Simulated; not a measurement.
Level of theory: DFT PBE, scalar-relativistic, plane waves, PAW. The final run on the 12-atom cell used 420 eV, a Γ-centred 6×6×6 mesh, 0.01 eV smearing and no spin polarisation.

Formation energies are uncorrected and refer to the elements' standard structures at the same level. The references include grey tin.

**Question.** Find a candidate monoclinic narrow-gap semiconductor with formula HfSn₃Se₈, with a gap near 0.2 eV, a formation energy near −0.55 eV/atom and a density near 5.3 g/cm³, in a cell of 12 atoms. Its symmetry should be C2/m (No. 12).

**Answer.** HfSn₃Se₈, space group C2/m (No. 12). Hf is surrounded by 6 Se at 2.71–2.73 Å; Sn on a site of symmetry 2 has 6 Se at 2.73–2.76 Å; Sn on a site of symmetry 2/m is surrounded by 6 Se at 2.72–2.76 Å; Se on a site of symmetry 1 is surrounded by 1 Hf at 2.71 Å and 2 Sn at 2.76 Å; 2 more sites not described.

```cif
data_structure
_symmetry_space_group_name_H-M 'C2/m'
_symmetry_Int_Tables_number 12
_cell_length_a 14.0706
_cell_length_b 7.7188
_cell_length_c 6.6863
_cell_angle_alpha 90.000
_cell_angle_beta 90.147
_cell_angle_gamma 90.000
_cell_volume 726.18
loop_
_atom_site_label
_atom_site_type_symbol
_atom_site_symmetry_multiplicity
_atom_site_Wyckoff_symbol
_atom_site_fract_x
_atom_site_fract_y
_atom_site_fract_z
_atom_site_occupancy
Hf1 Hf 2 a 0.00000 0.00000 0.00000 1
Sn1 Sn 4 h 0.00000 0.75253 0.50000 1
Sn2 Sn 2 b 0.00000 0.50000 0.00000 1
Se1 Se 8 j 0.88658 0.24575 0.16317 1
Se2 Se 4 i 0.88646 0.00000 0.66840 1
Se3 Se 4 i 0.88794 0.50000 0.66830 1
```

The volume per atom is 30.3 Å³. The density is 5.3 g/cm³, the energy over the elements is −0.548 eV/atom and the gap on the 6×6×6 mesh of the 12-atom cell is 0.20 eV.

The cell was found from a structure generator's guess, not taken from experiment. Other answers may fit too; this one was computed.

No dispersion correction is applied, so the spacing and binding between layers, chains or molecules are poorly described. These runs have no spin–orbit coupling, which can matter for Hf. Kohn–Sham gaps at this level usually fall short of measured ones. The reference form of Se is held partly by dispersion forces, which this level lacks. Small gaps are read on the mesh alone, and bands can cross between its points. A structure relaxed within its symmetry needn't be a true minimum.

Wall time of the runs with 12 atoms in the input, where recorded: PBE single point, 31 s; PBE cell relaxation (2 runs), 3.1 to 12 min each. They ran on 4 threads of Intel Xeon at 2.5 GHz (Skylake/Cascade Lake). Launch command: `dft run input.yaml --threads 4 --pin off --max-ram 8192MiB --backend cpu --events-out ev --progress --plain --runs-dir out`. Each time covers all that its run computed. The hosts were shared with other jobs. The program was a development build.
